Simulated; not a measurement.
Input, command and steps of a relaxation.

```yaml
crystal:
  lattice:
    - [0.0, 4.4069657131, 4.4069657131]
    - [4.4069657131, 0.0, 4.4069657131]
    - [4.4069657131, 4.4069657131, 0.0]
  atoms:
    - { symbol: Rb, position: [0.5, 0.5, 0.5] }
    - { symbol: Rb, position: [0.25, 0.25, 0.25] }
    - { symbol: Rb, position: [0.75, 0.75, 0.75] }
    - { symbol: "Y", position: [0.0, 0.0, 0.0] }
basis:
  ecutwfc: 420
kpoints:
  mp_grid: { grid: [4, 4, 4] }
hamiltonian:
  xc: pbe
scf:
  occupations: { method: gaussian, width: 0.1 }
  lower_state_search: "off"
output:
  forces: true
  stress: true
  eigenvalues: true
relax:
  adjacent_minimum: "off"
  f_tol: 0.04
  max_steps: 70
  cell: { stress_tol: 0.4 }
```

```bash
dft run input.yaml --threads 1 --pin off --max-ram 2560MiB --backend cpu --events-out ev --progress --plain --runs-dir out
```

All numbers below come from DFT PBE, scalar-relativistic, plane waves, PAW.

Of 5 frames 5 are shown, positions in Å and forces in eV/Å; the SCF threshold varies from step to step. Steps run on the plane waves of an earlier cell, with a Pulay correction in the pressure. The basis is chosen afresh for the last frame, the zero of the energies, and at times for earlier ones too; energy and pressure step there, also at an unchanged geometry.

```xyz
4
Lattice="0.0000 4.4070 4.4070 4.4070 0.0000 4.4070 4.4070 4.4070 0.0000" Properties=species:S:1:pos:R:3:forces:R:3 pbc="T T T" step=1 free_energy_over_end_meV_per_atom=285.99 pressure_GPa=5.18
Rb    4.4070    4.4070    4.4070    0.0000    0.0000    0.0000
Rb    2.2035    2.2035    2.2035    0.0000    0.0000    0.0000
Rb    6.6104    6.6104    6.6104    0.0000    0.0000    0.0000
Y     0.0000    0.0000    0.0000    0.0000    0.0000    0.0000
4
Lattice="0.0000 4.6218 4.6218 4.6218 0.0000 4.6218 4.6218 4.6218 0.0000" Properties=species:S:1:pos:R:3:forces:R:3 pbc="T T T" step=2 free_energy_over_end_meV_per_atom=123.79 pressure_GPa=2.87
Rb    4.6218    4.6218    4.6218    0.0000    0.0000    0.0000
Rb    2.3109    2.3109    2.3109    0.0000    0.0000    0.0000
Rb    6.9327    6.9327    6.9327    0.0000    0.0000    0.0000
Y     0.0000    0.0000    0.0000    0.0000    0.0000    0.0000
4
Lattice="0.0000 4.8366 4.8366 4.8366 0.0000 4.8366 4.8366 4.8366 0.0000" Properties=species:S:1:pos:R:3:forces:R:3 pbc="T T T" step=3 free_energy_over_end_meV_per_atom=33.82 pressure_GPa=1.27
Rb    4.8366    4.8366    4.8366    0.0000    0.0000    0.0000
Rb    2.4183    2.4183    2.4183    0.0000    0.0000    0.0000
Rb    7.2550    7.2550    7.2550    0.0000    0.0000    0.0000
Y     0.0000    0.0000    0.0000    0.0000    0.0000    0.0000
4
Lattice="0.0000 5.0373 5.0373 5.0373 0.0000 5.0373 5.0373 5.0373 0.0000" Properties=species:S:1:pos:R:3:forces:R:3 pbc="T T T" step=4 free_energy_over_end_meV_per_atom=0.64 pressure_GPa=0.27
Rb    5.0373    5.0373    5.0373    0.0000    0.0000    0.0000
Rb    2.5186    2.5186    2.5186    0.0000    0.0000    0.0000
Rb    7.5559    7.5559    7.5559    0.0000    0.0000    0.0000
Y     0.0000    0.0000    0.0000    0.0000    0.0000    0.0000
4
Lattice="0.0000 5.0373 5.0373 5.0373 0.0000 5.0373 5.0373 5.0373 0.0000" Properties=species:S:1:pos:R:3:forces:R:3 pbc="T T T" step=5 free_energy_over_end_meV_per_atom=0.00 pressure_GPa=0.28
Rb    5.0373    5.0373    5.0373    0.0000    0.0000    0.0000
Rb    2.5186    2.5186    2.5186    0.0000    0.0000    0.0000
Rb    7.5559    7.5559    7.5559    0.0000    0.0000    0.0000
Y     0.0000    0.0000    0.0000    0.0000    0.0000    0.0000
```

The start puts this composition into another compound's structure type, which needn't suit it. The cell swells from 42.8 to 63.9 Å³ an atom, so the end can be far from any stable crystal. At the end the space group is Fm-3m (tolerance 0.05 Å).

The run took 16 s on 1 thread of Intel(R) Xeon(R) Platinum 8259CL CPU @ 2.50GHz (Skylake/Cascade Lake), with other jobs on the host, peak memory 0.5 GiB.

The k mesh is coarse.